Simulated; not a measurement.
## What DFT gives for TiTe

```
CELL_PARAMETERS angstrom
0.00000 3.30930 3.30930
3.30930 0.00000 3.30930
3.30930 3.30930 0.00000
ATOMIC_POSITIONS crystal
Ti 0.00000 0.00000 0.00000
Te 0.25000 0.25000 0.25000
```

Method: PBE, with U_eff = 4.54 eV on Ti d (all-electron-ortho-atomic projectors), collinear spin; PAW, plane waves to 420 eV, 6×6×6 Γ-centred mesh, fermi-dirac occupations (width 0.0313 eV), atoms fixed.

Magnetic state (reached from a saved solution, and it need not be the lowest): Ti1 up.

(1) What is the character of the valence top and the conduction bottom?

(2) What does the stress say?

(3) Describe some of the short contacts.

(4) Is there a gap, and of what kind?

(5) Give the Bader charges.

(6) Are the atoms at rest?

(7) How large are the moments?

Origin: a known structure type with other elements, at an estimated volume, so it need not be a known compound. Caveats: no spin-orbit coupling, which can shift this gap by tenths of an eV.

## Answers

(1) Within 0.7 eV of the edges, the states project mainly on Te p (67 %) and Ti d (29 %) below the gap and on Ti d (76 %) above it.

(2) The pressure is 2.2 GPa (compression positive), so with the atoms held at these fractions the cell would first expand.

(3) Ti–Te at 2.87 Å: least valence density 0.24 e/Å³ and ELF 0.20 there. These are pseudo-fields; inside the PAW spheres they differ from the all-electron ones.

(4) The gap is 2.45 eV, indirect or between spins (the least direct gap found is 2.81 eV).

(5) Bader charges in e: Ti +1.29, Te -1.29. In the mean Ti gives up most and Te takes most.

(6) The forces vanish by the symmetry of the sites.

(7) Ti1 +1.88 μB of spin moment in Bader basins; net size 2.00 μB a cell.

Time and hardware: the run behind this (2 atoms in its input) took 56 s on one thread (processor not recorded). The program was a development build.
